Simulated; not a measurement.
input.yaml

```yaml
crystal:
  lattice:
    - [2.584707005, 0.0, 0.0]
    - [-1.2923535025, 2.2384219277, 0.0]
    - [0.0, 0.0, 4.1751830862]
  atoms:
    - { symbol: Co, position: [0.3333333333, 0.6666666667, 0.25], spin: -1.729 }
    - { symbol: Co, position: [0.6666666667, 0.3333333333, 0.75], spin: -1.729 }
hamiltonian:
  xc: rpbe
  pseudopotentials:
    kind: paw
    paw:
      Co: "pseudopotentials/Co.paw"
basis:
  ecutwfc: 420
  fft_grid_basis: typed
kpoints:
  mp_grid: { grid: [23, 23, 13], shift: [0, 0, 0] }
magnetization:
  spin_polarized: true
scf:
  occupations: { method: fermi_dirac, width: 0.05 }
output:
  stress: true
```

Terminal output

```
Engine: dft, aarch64-unknown-linux-gnu
Pseudopotentials: kind: paw
Pseudopotential: Co, paw, valence charge 17, recommended cutoff 420 eV (normal) 
Functional definition: RPBE
  parameter kappa = 0.804
  parameter beta = 0.06672455060314922
  exchange = rpbe_x(kappa = kappa, mu = beta*pi^2/3)
  correlation = pbe_c(beta = beta)
Crystal: 2 atoms, lattice volume = 24.156 Å³
Basis set: ecut = 420 eV, 463 PW (Γ)
Bands: 23, of which v1, the nominal top of the filled ones, is band 17 counted from 1 (16 counted from 0)
Symmetry: 24 space group operations
Space group: P63/mmc (ITA 194), of the structure as read, at distance tolerance 2.9e-5 Å
Magnetic group: BNS 194.263 (UNI 1493), of the structure as read, at distance tolerance 2.9e-5 Å
k-points: 392 of 6877
Non-local potential: Co, projectors of the file, l = 0: 3, l = 1: 2, l = 2: 3, l = 3: 1
PAW form: soft (Blöchl's): semilocal exchange-correlation on the pseudo side does not see the compensation charge
PAW frozen core: Co, regenerated for the run's functional, and the local potential with it (the file was generated under x = pbe(κ = 0.804, μ = 0.2195149727645171), c = pbe(β = 0.06672455060314922))
PAW one-centre angular grid: Co, 590 points (default); XC on 64 Gauss nodes
Initial density: superposition of atomic densities (chi_scale 0.1, normalization cell)
Starting moments: Σ|m| = 3.458 μB on 2 of 2 sites
Initial wavefunctions: pseudopotential atomic-orbital guess
Functional: x = rpbe, c = pbe(β = 0.06672455060314922)
SCF iter   1: F=—  HF=-10261.361160 eV  |F-HF|=—  |Δ(HF+E_count)|=         —  Δρ=1.07e-1 (↑1.07e-1 ↓9.94e-3)  dr2=1.45e0  dr2_m=7.23e-1  M=-3.652 μB ∫|m|=3.834 μB  β_m=0.30  ethr=3.10e-3  ⟨swp⟩=5.4  Hψ=68028  notcnv=0
Mixer restart at iter 1: flushing history
SCF iter   2: F=—  HF=-10260.969668 eV  |F-HF|=—  |Δ(HF+E_count)|=   3.91e-1  Δρ=5.27e-2 (↑5.27e-2 ↓3.55e-2)  dr2=8.85e-2  dr2_m=4.22e-1  M=-3.624 μB ∫|m|=3.862 μB  β_m=0.44  ethr=3.10e-3  ⟨swp⟩=2.5  Hψ=32407  notcnv=0  defer=248
SCF iter   3: F=—  HF=-10261.659887 eV  |F-HF|=—  |Δ(HF+E_count)|=   6.90e-1  Δρ=2.09e-2 (↑2.09e-2 ↓9.73e-3)  dr2=2.22e-2  dr2_m=5.13e-2  M=-3.515 μB ∫|m|=3.845 μB  β_m=0.49  ethr=2.60e-4  ⟨swp⟩=2.4  Hψ=31744  notcnv=0  defer=248
SCF iter   4: F=—  HF=-10261.938733 eV  |F-HF|=—  |Δ(HF+E_count)|=   2.79e-1  Δρ=9.86e-3 (↑6.65e-3 ↓9.86e-3)  dr2=3.80e-2  dr2_m=1.22e-3  M=-3.459 μB ∫|m|=3.846 μB  β_m=0.75  ethr=6.53e-5  ⟨swp⟩=2.0  Hψ=31424  notcnv=0  defer=224
SCF iter   5: F=—  HF=-10262.008537 eV  |F-HF|=—  |Δ(HF+E_count)|=   6.98e-2  Δρ=1.73e-3 (↑1.73e-3 ↓9.81e-4)  dr2=8.03e-4  dr2_m=8.32e-5  M=-3.423 μB ∫|m|=3.836 μB  β_m=0.70  ethr=6.53e-5  ⟨swp⟩=2.0  Hψ=37227  notcnv=0  defer=224
SCF iter   6: F=—  HF=-10262.008800 eV  |F-HF|=—  |Δ(HF+E_count)|=   2.64e-4  Δρ=3.83e-4 (↑2.95e-4 ↓3.83e-4)  dr2=2.99e-5  dr2_m=1.80e-5  M=-3.418 μB ∫|m|=3.837 μB  β_m=0.85  ethr=2.36e-6  ⟨swp⟩=1.5  Hψ=23317  notcnv=0  defer=215
SCF iter   7: F=—  HF=-10262.009098 eV  |F-HF|=—  |Δ(HF+E_count)|=   2.98e-4  Δρ=1.86e-4 (↑1.86e-4 ↓6.17e-5)  dr2=2.60e-6  dr2_m=2.95e-6  M=-3.414 μB ∫|m|=3.839 μB  β_m=0.91  ethr=8.80e-8  ⟨swp⟩=2.0  Hψ=30115  notcnv=0  defer=215
SCF iter   8: F=—  HF=-10262.009110 eV  |F-HF|=—  |Δ(HF+E_count)|=   1.25e-5  Δρ=8.81e-5 (↑8.81e-5 ↓1.64e-5)  dr2=1.28e-6  dr2_m=3.33e-7  M=-3.414 μB ∫|m|=3.839 μB  β_m=0.94  ethr=7.66e-9  ⟨swp⟩=2.5  Hψ=28918  notcnv=0  defer=215
SCF iter   9: F=—  HF=-10262.009111 eV  |F-HF|=—  |Δ(HF+E_count)|=   2.87e-7  Δρ=2.15e-5 (↑2.15e-5 ↓8.25e-6)  dr2=1.23e-7  dr2_m=1.00e-8  M=-3.413 μB ∫|m|=3.839 μB  β_m=0.97  ethr=3.75e-9  ⟨swp⟩=1.1  Hψ=18103  notcnv=0  defer=215
SCF iter  10: F=-10262.009111 eV  HF=-10262.009111 eV  |F-HF|=8.17e-10  |Δ(HF+E_count)|=   2.83e-8  Δρ=1.60e-6 (↑1.60e-6 ↓1.29e-6)  dr2=1.19e-9  dr2_m=3.29e-11  M=-3.413 μB ∫|m|=3.840 μB  ethr=2.94e-10  ⟨swp⟩=2.3  Hψ=55344  notcnv=0
SCF 1 converged in 10 iterations: F = -10262.009111 eV  dr2 = 1.19e-9
SCF converged after 10 iterations
Magnetization: -3.4134 μB (15.2933 up, 18.7067 down)
Absolute magnetization: 3.8405 μB (∫|ρ↑−ρ↓|, with the PAW one-centre terms)
Spin contamination: 0.0804 ħ² per cell (⟨S²⟩ above its minimum at these occupations)
Per-site moments (μB) at R_I (Å): [(-1.802448461080104, 1.058522091208899), (-1.8024484610801041, 1.058522091208899)]
Free energy (F): -10262.009111 eV
Harris-Foulkes:  -10262.009111 eV  (|F-HF|=8.17e-10)
Internal energy: -10261.992682 eV  (E = F + TS)
E sigma→0 (E₀):  -10262.000896 eV
Entropy (-TS):   -0.016429 eV (-8.215 meV/atom)
Fermi energy:    16.574109 eV
--- Per-component energies (eV) ---
  E_band       = -558.389638
  E_kinetic    = 900.695152
  E_local      = -5968.165098  (includes V_loc(G=0)·N_el)
  E_nonlocal   = 908.286091
  E_hartree    = 2491.915212
  E_xc         = -316.090863
  E_vxc        = -407.023459  (∫ρ·V_xc dr)
  E_paw        = -3040.166436  (= ΣΔE_a)
  E_vpaw       = -976.016347  (= ΣTr[D̂ρ^β])
  E_aug_tail   = 0.000187  (compensation charges beyond the density's cutoff)
  E_ewald      = -5238.374288
  E_core_change = -0.092639  (= ΣΔE_core)
  E_smearing   = -0.016429  (= −TS)
  E_closure    = -0.000000  (closes the sum)
  Σ components = -10262.009111   (vs F -10262.009111, Δ=0.00e0)
--- Stress (GPa, compression-positive) ---
      -12.666749      -0.000000       0.000000
       -0.000000     -12.666749      -0.000000
        0.000000      -0.000000     -12.027731
  P = ⅓ Tr σ = -12.4537 GPa (-124.537 kbar)
```

Timing: the RPBE equation of state behind this (2 atoms in its input) took 13 s of wall time on 4 threads (processor not recorded). The program was a development build.
